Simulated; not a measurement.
# ScIn₃N₂ polymorphs, one row open

Computed with DFT PBE, scalar-relativistic, plane waves, PAW. All cells share a 420 eV cutoff and Γ-centred k meshes spaced at most about 0.3 Å⁻¹ (about 0.25 or finer for metals, 2π included). No spin polarisation.

These are static total energies at zero pressure. Rows are sorted by volume; energies count from the lowest form computed. Coordination counts N atoms around In and Sc (those within 1.25 times the shortest such distance or 1.15 times the sum of covalent radii; a plus sign parts nearer from farther groups; the shortest distance is added where it is long for a bond; a slash parts the counts of unlike sites). The table shows 5 of 7 forms computed.

| row | form | source | atoms | coordination | V (Å³/atom) | gap on mesh (eV) | ΔE (meV/atom) |
| --- | --- | --- | --- | --- | --- | --- | --- |
| 1 | P-3m1 | invented | 6 | Sc 6, In 3/6+6 from 4.8 Å | 17.8 | 0 | 0 |
| 2 | P4mm | invented | 6 | Sc 4, In 1/4 | 18.8 | 0 | ? |
| 3 | P3m1 | invented | 6 | Sc 3, In 3/3 from 2.9 Å | 19.1 | 0 | 210 |
| 4 | P4/mmm | invented | 6 | Sc 4, In 4/8 from 4.1 Å | 22.6 | 0 | 404 |
| 5 | R-3m | invented | 6 | Sc 6+6 from 4.4 Å, In 4+2 from 3.6 Å | 31.9 | 0 | 838 |

The cell of row 2:

```cif
data_structure
_symmetry_space_group_name_H-M 'P4mm'
_symmetry_Int_Tables_number 99
_cell_length_a 3.1257
_cell_length_b 3.1257
_cell_length_c 11.5189
_cell_angle_alpha 90.000
_cell_angle_beta 90.000
_cell_angle_gamma 90.000
_cell_volume 112.54
loop_
_atom_site_label
_atom_site_type_symbol
_atom_site_symmetry_multiplicity
_atom_site_Wyckoff_symbol
_atom_site_fract_x
_atom_site_fract_y
_atom_site_fract_z
_atom_site_occupancy
Sc1 Sc 1 b 0.50000 0.50000 0.09156 1
In1 In 1 a 0.00000 0.00000 0.56491 1
In2 In 1 a 0.00000 0.00000 0.30703 1
In3 In 1 b 0.50000 0.50000 0.81499 1
N1 N 1 a 0.00000 0.00000 0.10353 1
N2 N 1 b 0.50000 0.50000 0.61799 1
```

Q: How far above the lowest form does the open row lie?

A: 191 meV/atom, which puts it above row 1 and below row 3. Counting N atoms around In and Sc, row 2 has Sc 4, In 1/4 and the lowest form (row 1) has Sc 6, In 3/6+6 from 4.8 Å.

An observed structure of this formula, if there is one, may be missing.

The k mesh leaves some 4 meV/atom of noise in the energy of each metallic cell. No dispersion correction is applied, so the spacing and binding between layers, chains or molecules are poorly described (P3m1, P4/mmm), and this can change margins and order among such cells. Cells relaxed within their symmetry can be saddle points. Some structure types and database cells were kept out of the candidates from the start, so a known form may be missing.
